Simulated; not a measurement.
Input

```yaml
crystal:
  lattice:
    - [5.1302758039, 0.0, 0.0]
    - [0.0, 5.1302758039, 0.0]
    - [0.0, 0.0, 5.1302758039]
  atoms:
    - { symbol: Si, position: [1.0, 1.0, 0.0] }
    - { symbol: Si, position: [0.5, 0.5, 0.5] }
    - { symbol: Si, position: [0.25, 0.0, 0.5] }
    - { symbol: Si, position: [0.75, 0.0, 0.5] }
    - { symbol: Si, position: [0.5, 0.25, 0.0] }
    - { symbol: Si, position: [0.5, 0.75, 0.0] }
    - { symbol: Si, position: [1.0, 0.5, 0.25] }
    - { symbol: Si, position: [1.0, 0.5, 0.75] }
hamiltonian:
  xc: blyp
  pseudopotentials:
    kind: paw
    paw:
      Si: "pseudopotentials/Si.paw"
basis:
  ecutwfc: 420
  fft_grid_basis: typed
kpoints:
  mp_grid: { grid: [7, 7, 7], shift: [0, 0, 0] }
magnetization:
  spin_polarized: false
scf:
  occupations: { method: fermi_dirac, width: 0.1 }
```

Output

```
Engine: dft, aarch64-unknown-linux-gnu
Pseudopotentials: kind: paw
Pseudopotential: Si, paw, valence charge 4, recommended cutoff 420 eV (normal) 
Functional definition: BLYP
  parameter beta = 0.0042
  parameter a = 0.04918
  parameter b = 0.132
  parameter c = 0.2533
  parameter d = 0.349
  exchange = b88_x(beta = beta)
  correlation = lyp_c(a = a, b = b, c = c, d = d)
Crystal: 8 atoms, lattice volume = 135.027 Å³
Basis set: ecut = 420 eV, 2601 PW (Γ), exchange–correlation on 72×72×72 points (8 copies of the dense FFT grid, shifted against one another)
Bands: 24, of which v1, the nominal top of the filled ones, is band 16 counted from 1 (15 counted from 0)
Symmetry: 48 space group operations
Space group: Pm-3n (ITA 223), of the structure as read, at distance tolerance 5.1e-5 Å
k-points: 20 of 343
Non-local potential: Si, projectors of the file, l = 0: 2, l = 1: 2, l = 2: 2
PAW form: soft (Blöchl's): semilocal exchange-correlation on the pseudo side does not see the compensation charge
PAW frozen core: Si, regenerated for the run's functional, and the local potential with it (the file was generated under x = pbe(κ = 0.804, μ = 0.2195149727645171), c = pbe(β = 0.06672455060314922))
PAW one-centre angular grid: Si, 110 points (default); XC on 64 Gauss nodes
Initial density: superposition of atomic densities (neutral atoms: chi_scale 0, normalization atom), corrected by the library's trained network
Initial wavefunctions: pseudopotential atomic-orbital guess
Functional: x = b88, c = lyp
SCF iter   1: F=—  HF=-5107.896401 eV  |F-HF|=—  |Δ(HF+E_count)|=         —  Δρ=8.46e-3  dr2=1.11e-1  ethr=1.77e-3  ⟨swp⟩=6.0  Hψ=2523  notcnv=0
SCF iter   2: F=—  HF=-5107.872194 eV  |F-HF|=—  |Δ(HF+E_count)|=   2.42e-2  Δρ=5.18e-3  dr2=4.26e-2  ethr=3.47e-4  ⟨swp⟩=1.0  Hψ=640  notcnv=0
SCF iter   3: F=—  HF=-5107.857901 eV  |F-HF|=—  |Δ(HF+E_count)|=   1.43e-2  Δρ=4.25e-4  dr2=2.50e-4  ethr=1.33e-4  ⟨swp⟩=2.0  Hψ=810  notcnv=0
SCF iter   4: F=—  HF=-5107.857905 eV  |F-HF|=—  |Δ(HF+E_count)|=   3.57e-6  Δρ=7.85e-5  dr2=6.84e-6  ethr=7.83e-7  ⟨swp⟩=2.0  Hψ=794  notcnv=0
SCF iter   5: F=—  HF=-5107.858008 eV  |F-HF|=—  |Δ(HF+E_count)|=   1.03e-4  Δρ=1.40e-5  dr2=1.74e-7  ethr=2.14e-8  ⟨swp⟩=2.6  Hψ=880  notcnv=0
SCF iter   6: F=-5107.858008 eV  HF=-5107.858008 eV  |F-HF|=3.07e-9  |Δ(HF+E_count)|=   2.46e-7  Δρ=2.02e-6  dr2=5.14e-9  ethr=3.13e-10  ⟨swp⟩=2.0  Hψ=892  notcnv=0
SCF 1 converged in 6 iterations: F = -5107.858008 eV  dr2 = 5.14e-9
SCF converged after 6 iterations
Free energy (F): -5107.858008 eV
Harris-Foulkes:  -5107.858008 eV  (|F-HF|=3.07e-9)
Internal energy: -5107.747222 eV  (E = F + TS)
E sigma→0 (E₀):  -5107.802615 eV
Entropy (-TS):   -0.110786 eV (-13.848 meV/atom)
Fermi energy:    9.194546 eV
--- Per-component energies (eV) ---
  E_band       = 126.869548
  E_kinetic    = 311.188558
  E_local      = -43.380485  (includes V_loc(G=0)·N_el)
  E_nonlocal   = 215.607149
  E_hartree    = 8.800211
  E_xc         = -430.384638
  E_vxc        = -357.914634  (∫ρ·V_xc dr)
  E_paw        = -4134.375678  (= ΣΔE_a)
  E_vpaw       = -16.231349  (= ΣTr[D̂ρ^β])
  E_aug_tail   = 0.000056  (compensation charges beyond the density's cutoff)
  E_ewald      = -1035.317978
  E_core_change = 0.115582  (= ΣΔE_core)
  E_smearing   = -0.110786  (= −TS)
  E_closure    = -0.000000  (closes the sum)
  Σ components = -5107.858008   (vs F -5107.858008, Δ=0.00e0)
```

Launched by

```sh
dft run input.yaml --threads 4 --pin off --max-ram 8192MiB --backend cpu --events-out ev --progress --plain --runs-dir out
```

On 4 threads of Arm Neoverse V1 (shared host) this took about 1 s of wall time and 3.5 s of CPU time, with 0.41 GiB at the peak.
